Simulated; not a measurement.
Method: DFT PBE, scalar-relativistic, plane waves, PAW, and for the lanthanide a 4f-in-core norm-conserving potential. Cutoff 690 eV, Γ-centred meshes of about 0.25 Å⁻¹ or finer for metals and 0.3 Å⁻¹ for insulators (2π included), Gaussian smearing. Collinear spin where magnetic atoms keep a moment.

Relaxed structures of Tb4WO, with energies over the first row. Coordination counts Tb or W atoms around O (for each partner element, those within 1.25 times its shortest distance or 1.15 times the sum of covalent radii, where it is the nearest in units of that sum or under 1.3).

```csv
#,form,sites,V (Å³/atom),coordination,ΔE (meV/atom),moments
1,P-6m2,"Tb 2i, 2g; W 1e; O 1b",23.1,O 6,0,ferromagnetic moments up to 0.9 μB
2,R-3m,"Tb 6c, 6c; W 3a; O 3b",24.2,O 2,77,no moments
```

A further structure, relaxed alike (ferromagnetic moments up to 0.7 μB):

```yaml
crystal:
  lattice:
    - [3.43951, 0.00000, 0.00000]
    - [-1.71975, 2.97870, 0.00000]
    - [0.00000, 0.00000, 13.59652]
  atoms:
    - { symbol: Tb, position: [0.33333, 0.66667, 0.89791] }
    - { symbol: Tb, position: [0.33333, 0.66667, 0.33436] }
    - { symbol: Tb, position: [0.66667, 0.33333, 0.66564] }
    - { symbol: Tb, position: [0.66667, 0.33333, 0.10209] }
    - { symbol: W, position: [0.00000, 0.00000, 0.50000] }
    - { symbol: O, position: [0.00000, 0.00000, 0.00000] }
```

Question: Where does it fall in the ranking, and at what energy?

Answer: It is the lowest, 103 meV/atom below row 1, with space group P-3m1 (No. 164) and 23.2 Å³/atom. Counting Tb or W atoms around O, this cell and row 1 both have O 6. Around Tb on its first site lie 3 O at 2.42 Å, 9 Tb at 3.41–3.44 Å and 3 Tb at 3.73 Å; Tb on its second site is surrounded by 3 W at 3.00 Å, 6 Tb at 3.44 Å and 3 Tb at 3.73 Å; W has 6 Tb at 3.00 Å and 6 W at 3.44 Å; O is surrounded by 6 Tb at 2.42 Å.

Spin–orbit coupling, which can matter for W, is left out. A magnetic state wasn't ruled out in cells without spin, among them R-3m. Another magnetic order may lie lower. Cells relaxed within their symmetry can be saddle points. Some structure types and database cells were kept out of the candidates from the start, so a known form may be missing.

The lanthanide is trivalent by construction, without f bands, f moments or other valences.

Run times: 3 of the runs behind this (PBE cell relaxation; inputs of 6 atoms) took 64 s to 12 min of wall time each, on one thread of Intel Xeon Platinum 8488C (Sapphire Rapids). Launch command: `dft run input.yaml --threads 1 --pin off --max-ram 2816MiB --backend cpu --events-out ev --progress --plain --runs-dir out`. The hosts were shared with other jobs. The program was a development build.
